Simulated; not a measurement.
## From the elastic tensor of AlGa3O6 to moduli and sound speeds

Theory: DFT PBE, scalar-relativistic, plane waves, PAW. Cutoff 420 eV, 8×8×4 k-points (Γ-centred), fixed occupations. No spin polarisation.

Space group Cm (No. 8), monoclinic, a = 12.367 Å, b = 3.053 Å, c = 5.821 Å, β = 103.5°. Al has 4 O at 1.79–1.82 Å; around Ga on its first site lie 4 O at 1.84–1.89 Å; Ga on its second site is surrounded by 6 O at 1.95–2.12 Å; Ga on its third site has 6 O at 1.95–2.08 Å; O on its first site has 3 Ga at 1.84–1.95 Å; O on its second site is surrounded by 1 Al at 1.79 Å and 2 Ga at 1.97 Å; 4 more sites not described.

The structure comes from a generated guess, relaxed at this level; another structure or a mixture of phases may lie lower.

Relaxed-ion constants (GPa, on the Cartesian axes of the calculation):
C11 = 218.0, C12 = 114.7, C13 = 115.3, C15 = -18.4, C22 = 330.9, C23 = 67.8, C25 = 12.3, C33 = 328.7, C35 = 7.8, C44 = 46.7, C46 = 12.9, C55 = 70.4, C66 = 93.7 GPa; the others vanish.

Density 5.162 g/cm³; 10 atoms in 106.85 Å³.

With S = C⁻¹: B_V = (C11+C22+C33+2(C12+C13+C23))/9, G_V = (C11+C22+C33−C12−C13−C23+3(C44+C55+C66))/15, 1/B_R = S11+S22+S33+2(S12+S13+S23), 15/G_R = 4(S11+S22+S33−S12−S13−S23)+3(S44+S55+S66); Hill is their mean. Then v_l = √((B+4G/3)/ρ), v_t = √(G/ρ), v_m = [(2/v_t³+1/v_l³)/3]^(−1/3) and Θ = (ħ/k_B)·v_m·(6π²n/V)^(1/3) for n atoms in the volume V; E = 9BG/(3B+G), ν = (3B−2G)/(2(3B+G)) and A^U = 5G_V/G_R + B_V/B_R − 6.

```json
{
  "Bulk modulus, Voigt / Reuss / Hill": "163.7 / 161.1 / 162.4 GPa",
  "Shear modulus, Voigt / Reuss / Hill": "80.8 / 68.0 / 74.4 GPa",
  "Young's modulus": "194 GPa",
  "Poisson ratio": "0.301",
  "Pugh ratio B/G": "2.18 (over 1.75, the rule of thumb for ductile)",
  "Universal anisotropy index": "0.96",
  "Longitudinal and transverse sound speeds": "7119 and 3797 m/s",
  "Debye temperature from the mean sound speed": "573 K"
}
```
